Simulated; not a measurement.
Level of theory: DFT PBE, scalar-relativistic, plane waves, PAW. Cutoff 420 eV, Γ-centred meshes of about 0.25 Å⁻¹ or finer for metals and 0.3 Å⁻¹ for insulators (2π included), Gaussian smearing. Collinear spin where magnetic atoms keep a moment.

Temperature and zero-point effects are left out.

Compare these two cells of K₂AlRu₄, each relaxed at this level.

A. (ferromagnetic moments up to 0.8 μB)

```yaml
crystal:
  lattice:
    - [4.16501, 0.00000, 0.00000]
    - [-2.08251, 3.60700, 0.00000]
    - [0.00000, 0.00000, 13.08587]
  atoms:
    - { symbol: K, position: [0.33333, 0.66667, 0.71598] }
    - { symbol: K, position: [0.33333, 0.66667, 0.28402] }
    - { symbol: Al, position: [0.00000, 0.00000, 0.50000] }
    - { symbol: Ru, position: [0.00000, 0.00000, 0.09540] }
    - { symbol: Ru, position: [0.00000, 0.00000, 0.90460] }
    - { symbol: Ru, position: [0.66667, 0.33333, 0.00000] }
    - { symbol: Ru, position: [0.33333, 0.66667, 0.00000] }
```

B. (no moments)

```yaml
crystal:
  lattice:
    - [4.46787, 0.00000, 0.00000]
    - [-2.23394, 3.86929, 0.00000]
    - [0.00000, 0.00000, 8.46590]
  atoms:
    - { symbol: K, position: [0.33333, 0.66667, 0.50000] }
    - { symbol: K, position: [0.66667, 0.33333, 0.50000] }
    - { symbol: Al, position: [0.00000, 0.00000, 0.00000] }
    - { symbol: Ru, position: [0.33333, 0.66667, 0.13957] }
    - { symbol: Ru, position: [0.66667, 0.33333, 0.13957] }
    - { symbol: Ru, position: [0.66667, 0.33333, 0.86043] }
    - { symbol: Ru, position: [0.33333, 0.66667, 0.86043] }
```

**Question.** Which would you expect to be lower, and how large is the difference?

**Answer.** B is lower, by 127 meV/atom. A has space group P-6m2 (No. 187), 28.1 Å³/atom and no gap on its mesh; B has space group P6/mmm (No. 191), 20.9 Å³/atom and no gap. Counting all near atoms (those within 1.25 times the shortest distance at each site; a plus sign parts nearer from farther groups; a slash parts the counts of unlike sites), A has K 7+6, Al 6+6, Ru 7/3+6 and B has K 3+2, Al 12, Ru 7. Their magnetic states differ too. The denser one is the lower, and pressure would at first widen the difference. Even the lower one lies +0.71 eV/atom against the reference forms of the elements (uncorrected), so neither is stable at this level. Both come from trial cells of a structure search, whose lowest cell (P4mm, 22.6 Å³/atom) lies 92 meV/atom below the lower of the two.

The magnetic state reached may not be the lowest. Trial moments fell under 0.15 μB along the way in P6/mmm; another start might hold them. Cells relaxed within their symmetry can be saddle points. Some structure types and database cells were kept out of the candidates from the start, so a known form may be missing.

Wall times with 7 atoms in the input, where recorded: PBE single point, 43 s; PBE cell relaxation (3 runs), 2.6 to 16 min each. They ran on one thread of Arm Neoverse V1. Launch command: `dft run input.yaml --threads 1 --pin off --max-ram 2560MiB --backend cpu --events-out ev --progress --plain --runs-dir out`. This isn't a like-for-like benchmark. The hosts were shared, so the times are rough. The program was a development build.
